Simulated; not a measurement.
AuCu3-type CaSn3

Computed with an electronic-structure code (plane waves, PAW, 420 eV cutoff): PBE, scalar-relativistic, no spin polarisation, Γ-centred 8×8×8 mesh, 0.05 eV Gaussian smearing; PAW files: the program's generated set soft_2.

```
Ca Sn
1.0
     4.77557    0.00000    0.00000
     0.00000    4.77557    0.00000
     0.00000    0.00000    4.77557
Ca Sn
1 3
Direct
  0.00000 0.00000 0.00000
  0.00000 0.50000 0.50000
  0.50000 0.50000 0.00000
  0.50000 0.00000 0.50000
```

The compound is reported in the structure type of the start.

The cell above was scaled in volume, its shape and atoms being fixed by the lattice's symmetry. Energies are counted from the cell above.

The cell is relaxed to zero pressure at this level.

```json
{"V (Å³/atom)": "25.730", "ΔE (meV/atom)": "12.76", "P from the stress (GPa)": "2.89"}
{"V (Å³/atom)": "26.139", "ΔE (meV/atom)": "6.53", "P from the stress (GPa)": "2.01"}
{"V (Å³/atom)": "26.683", "ΔE (meV/atom)": "1.55", "P from the stress (GPa)": "0.95"}
{"V (Å³/atom)": "27.228", "ΔE (meV/atom)": "0.00", "P from the stress (GPa)": "0.00"}
{"V (Å³/atom)": "27.773", "ΔE (meV/atom)": "1.49", "P from the stress (GPa)": "-0.84"}
{"V (Å³/atom)": "28.317", "ΔE (meV/atom)": "5.67", "P from the stress (GPa)": "-1.60"}
{"V (Å³/atom)": "29.134", "ΔE (meV/atom)": "16.45", "P from the stress (GPa)": "-2.59"}
{"V (Å³/atom)": "29.951", "ΔE (meV/atom)": "31.79", "P from the stress (GPa)": "-3.39"}
```

Question: Do the energies and the pressures agree? Compare −ΔE/ΔV between neighbouring points (1 meV/Å³ = 0.1602 GPa) with the mean of their pressures.

Answer: 
| interval (Å³/atom) | −ΔE/ΔV (GPa) | mean P (GPa) |
| --- | --- | --- |
| 25.73 to 26.14 | 2.4 | 2.5 |
| 26.14 to 26.68 | 1.5 | 1.5 |
| 26.68 to 27.23 | 0.5 | 0.5 |
| 27.23 to 27.77 | -0.4 | -0.4 |
| 27.77 to 28.32 | -1.2 | -1.2 |
| 28.32 to 29.13 | -2.1 | -2.1 |
| 29.13 to 29.95 | -3.0 | -3.0 |
They differ by 0.02 GPa at most.

Question: What do the two routes give for V0, B0 and B0′?

Answer: A third-order Birch–Murnaghan fit of the energies: V0 = 27.22 Å³/atom, B0 = 45 GPa, B0′ = 4.7. A polynomial of P in ln V, with B = −dP/d ln V at P = 0: V0 = 27.23 Å³/atom, B0 = 45 GPa, B0′ = 4.6.

B0·V0 = 44.8 GPa × 27.22 Å³ = 7.61 eV/atom sets the scale: near the minimum ΔE ≈ ½ B0 V0 x², with x = V/V0 − 1, and a pressure of 0.4 GPa squeezes the volume by about 1 %. At the ends of the curve: x = −5.5 % predicts 11.5 meV/atom and the run gives 12.8; x = +10.0 % predicts 38.2 meV/atom and the run gives 31.8. The curve is steeper than the parabola on the compressed side and flatter on the expanded side: the bulk modulus rises with pressure. The run is a metal.

Time and hardware: 8 of the runs behind this (PBE single point; inputs of 4 atoms) took 5.7 to 43 s of wall time each (median 7.3 s), on 2 threads (processor not recorded). Launch command: `dft run input.yaml --threads 2 --pin off --max-ram 2662MiB --backend cpu --events-out ev --progress --plain --runs-dir out`. The program was a development build.
